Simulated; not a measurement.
**LaSi2 (ThSi2 type): other levels of theory at one geometry**

Task: rerun one cell of LaSi2 (ThSi2 type) with changes to the functional and spin–orbit coupling, and weigh what each level gives against its time.

Program: an electronic-structure code. Level of theory: DFT at several levels, plane waves, PAW. These are calculated values, not measurements.

3 further runs of the same task are left out: 3 that didn't finish.

### 1 The system as given

It takes space group I4_1/amd (No. 141, tetragonal). Conventional cell: a = 4.331 Å, b = 4.331 Å, c = 13.911 Å, α = 90.00°, β = 90.00°, γ = 90.00°. La (site symmetry -4m2) is surrounded by 12 Si at 3.16 to 3.28 Å. Around Si (site symmetry 2mm) lie 3 Si at 2.36 to 2.44 Å and 6 La at 3.16 to 3.28 Å.

Coordinates:

```
CELL_PARAMETERS angstrom
-2.16565 2.16565 6.95534
2.16565 -2.16565 6.95534
2.16565 2.16565 -6.95534
ATOMIC_POSITIONS crystal
La 0.00000 0.00000 0.00000
La 0.75000 0.25000 0.50000
Si 0.41515 0.41515 0.00000
Si 0.16515 0.66515 0.50000
Si 0.33485 0.83485 0.50000
Si 0.58485 0.58485 0.00000
```

This cell comes from an earlier session at PBE: 21.747 Å³/atom at 0.02 GPa, on a 10×10×10 mesh, a metal on this mesh.

Levels to run: PBE+SOC; r²SCAN; PBEsol; LDA. Hardware: 4 threads of Intel Xeon Platinum 8488C (Sapphire Rapids), shared host.

### 2 PBE+SOC

Input file input.yaml:

```yaml
crystal:
  lattice:
    - [-2.1656487444, 2.1656487444, 6.9553352675]
    - [2.1656487444, -2.1656487444, 6.9553352675]
    - [2.1656487444, 2.1656487444, -6.9553352675]
  atoms:
    - { symbol: La, position: [0.0, 0.0, 0.0] }
    - { symbol: La, position: [0.75, 0.25, 0.5] }
    - { symbol: Si, position: [0.4151460367, 0.4151460367, 0.0] }
    - { symbol: Si, position: [0.1651460367, 0.6651460367, 0.5] }
    - { symbol: Si, position: [0.3348539633, 0.8348539633, 0.5] }
    - { symbol: Si, position: [0.5848539633, 0.5848539633, 0.0] }
basis:
  ecutwfc: 420
  ecutrho_ratio: 4
kpoints:
  mp_grid: { grid: [10, 10, 10] }
hamiltonian:
  xc: pbe
scf:
  occupations: { method: gaussian, width: 0.05 }
output:
  forces: true
  stress: true
  eigenvalues: true
  populations: true
  hubbard: { sites: [{ species: La, l: f }] }
  dos: { projected: true, de: 0.02 }
  write_density: true
  write_potential: true
  elf: true
  volumetric_format: npy
magnetization:
  noncollinear: true
  spin_orbit: true
```

Launch:

```sh
> dft run input.yaml --threads 4 --pin off --max-ram 8192MiB --backend cpu --events-out ev --progress --plain --runs-dir out
```

Further steps of the session: r²SCAN; PBEsol; LDA.

What does the calculation give? Wanted: for each run, pressure.

As calculated:

| level | mesh | gap on the mesh (eV) | pressure (GPa) | time |
| --- | --- | --- | --- | --- |
| PBE | 10×10×10 | metal | 0.0 | 42 s* |
| LDA | 10×10×10 | metal | -4.3 | 5.4 s |
| PBEsol | 10×10×10 | metal | -2.7 | 5.8 s |
| PBE+SOC | 10×10×10 | metal | 0.0 | 47 s* |
| r²SCAN | 10×10×10 | metal | 0.1 | 15 s |

Times are on 4 threads of Intel Xeon Platinum 8488C (Sapphire Rapids), shared host. * Includes bands or densities of states.

The pressure runs from -4.3 GPa (LDA) to 0.1 GPa (r²SCAN); a negative pressure means that level wants a smaller cell, a positive one a larger cell. Every level gives a metal. Total energies of different levels have different zeros and can't be compared.
